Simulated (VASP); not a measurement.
MoP:

```xyz
2
Lattice="0.0000 2.6527 2.6527 2.6527 0.0000 2.6527 2.6527 2.6527 0.0000" Properties=species:S:1:pos:R:3 pbc="T T T"
Mo    2.6527    2.6527    2.6527
P     0.0000    0.0000    0.0000
```

The cell was built by a generator and needn't be a form met in nature.

Program: VASP 6.6.1. Alike in all runs: task band structure; potentials or basis VASP PAW PBE potentials, release 64 (Mo_sv, P); cell as given; cutoff (eV) 520; smearing fermi-dirac 0.05 eV. Hardware: 1 thread of Intel(R) Xeon(R) Platinum 8488C (Sapphire Rapids) (shared host).

**Question.** Order these runs on this cell by their wall time, lowest first.
A. level TB-mBJ; spin SOC, no magnetisation; k mesh 7 × 7 × 7; mesh quality not flagged
B. level HSE03; spin off; k mesh 5 × 5 × 5; grid for exact exchange (PRECFOCK) Fast; mesh quality coarse
C. level TB-mBJ; spin off; k mesh 9 × 9 × 9; mesh quality not flagged

**Answer.** C (84 s), A (230 s), B (1600 s).

Caveats: some runs use coarse meshes.
